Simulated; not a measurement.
All numbers below come from DFT PBE, scalar-relativistic, plane waves, PAW. All cells share a 420 eV cutoff and Γ-centred k meshes spaced at most about 0.3 Å⁻¹ (about 0.25 or finer for metals, 2π included). No spin polarisation.

These are static total energies at zero pressure.

Two relaxed structures of B4Ru:

1.

```xyz
5
Lattice="3.5523 -1.4401 0.0000 3.5523 1.4401 0.0000 -0.0184 0.0000 3.9835" Properties=species:S:1:pos:R:3 pbc="T T T"
B     6.0243    0.0000    1.9254
B     2.0938    0.0000    0.7716
B     4.9923    0.0000    3.2119
B     1.0619    0.0000    2.0581
Ru    0.0000    0.0000    0.0000
```

2.

```xyz
5
Lattice="2.3707 -3.2112 0.0000 2.3707 3.2112 0.0000 0.0000 0.0000 2.8308" Properties=species:S:1:pos:R:3 pbc="T T T"
B     2.3707   -2.2380    1.4154
B     0.7909    0.0000    0.0000
B     3.9506    0.0000    0.0000
B     2.3707    2.2380    1.4154
Ru    2.3707    0.0000    1.4154
```

Question: Which is lower in energy, and by how much?

Answer: Cell 1 is lower, by 0.56 eV/atom. Cell 1 has space group C2/m (No. 12), 8.2 Å³/atom and no gap on its mesh; cell 2 has space group Cmmm (No. 65), 8.6 Å³/atom and no gap. Counting B atoms around Ru (those within 1.25 times the shortest such distance or 1.15 times the sum of covalent radii, 1.27 where that leaves under three; a plus sign parts nearer from farther groups), cell 1 has Ru 10 and cell 2 has Ru 6+4. Cell 1 and cell 2 both hold B–B chains. The denser one is the lower, and pressure would at first widen the difference. In cell 1, B on its first site has 1 B at 1.65 Å, 2 B at 1.88 Å, 2 B at 2.02 Å, 1 B at 2.15 Å and 2 Ru at 2.21–2.32 Å; B on its second site has 1 B at 1.65 Å, 2 B at 1.88 Å, 3 Ru at 2.19–2.23 Å and 2 B at 2.20 Å; Ru has 10 B at 2.19–2.32 Å. In cell 2, around B on a site of symmetry m2m lie 5 B at 1.89–1.95 Å and 1 Ru at 2.24 Å; B on a site of symmetry 2mm is surrounded by 1 B at 1.58 Å, 4 B at 1.89 Å and 2 Ru at 2.12 Å; Ru is surrounded by 6 B at 2.12–2.24 Å and 4 B at 2.56 Å. Origin: cell 1, invented, then shaken at random and relaxed again; cell 2, invented.

Cells relaxed within their symmetry can be saddle points.
